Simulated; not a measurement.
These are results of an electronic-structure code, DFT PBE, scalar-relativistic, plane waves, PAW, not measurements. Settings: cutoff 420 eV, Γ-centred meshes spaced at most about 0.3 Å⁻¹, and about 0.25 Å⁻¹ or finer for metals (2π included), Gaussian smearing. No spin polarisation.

These are static total energies at zero pressure.

**Question.** Order these relaxed structures of Sn3H by energy, lowest first, with the energy over the lowest of them.
1.

```
CELL_PARAMETERS angstrom
0.00000 3.58709 3.58709
3.58709 0.00000 3.58709
3.58709 3.58709 0.00000
ATOMIC_POSITIONS crystal
Sn 0.75000 0.75000 0.75000
Sn 0.25000 0.25000 0.25000
Sn 0.00000 0.00000 0.00000
H 0.50000 0.50000 0.50000
```

2.

```
CELL_PARAMETERS angstrom
6.38190 0.00000 0.00000
-3.19095 5.52689 0.00000
0.00000 0.00000 5.15415
ATOMIC_POSITIONS crystal
Sn 0.82926 0.65852 0.25000
Sn 0.17074 0.82926 0.75000
Sn 0.34148 0.17074 0.25000
Sn 0.17074 0.34148 0.75000
Sn 0.82926 0.17074 0.25000
Sn 0.65852 0.82926 0.75000
H 0.33333 0.66667 0.25000
H 0.66667 0.33333 0.75000
```

3.

```
CELL_PARAMETERS angstrom
4.67118 0.00000 0.00000
0.00000 4.67118 0.00000
0.00000 0.00000 4.67118
ATOMIC_POSITIONS crystal
Sn 0.50000 0.00000 0.00000
Sn 0.00000 0.50000 0.00000
Sn 0.00000 0.00000 0.50000
H 0.00000 0.00000 0.00000
```

**Answer.** 3 (0 meV/atom), 1 (16 meV/atom), 2 (55 meV/atom). Forms: cell 3 anti-ReO3 type, Pm-3m; cell 1 BiF3 (D0_3) type, Fm-3m; cell 2 Ni3Sn (D0_19) type, P6_3/mmc. Counting Sn atoms around H (those within 1.25 times the shortest such distance or 1.15 times the sum of covalent radii; a plus sign parts nearer from farther groups; the shortest distance is added where it is long for a bond): cell 3 has H 6; cell 1 has H 8+6 from 3.1 Å; cell 2 has H 12 from 3.1 Å. All come from invented guesses. The lowest form computed isn't among them: it has space group P-6m2 (No. 187), 21.9 Å³/atom and lies 115 meV/atom below the best shown. Even the lowest of the cells shown lies +0.41 eV/atom against the elements.

For metals, differences of a few meV/atom aren't resolved. With hydrogen, zero-point motion can shift such differences by 10 meV/atom or more. Cells relaxed within their symmetry can be saddle points. Some structure types and database cells were kept out of the candidates from the start, so a known form may be missing.
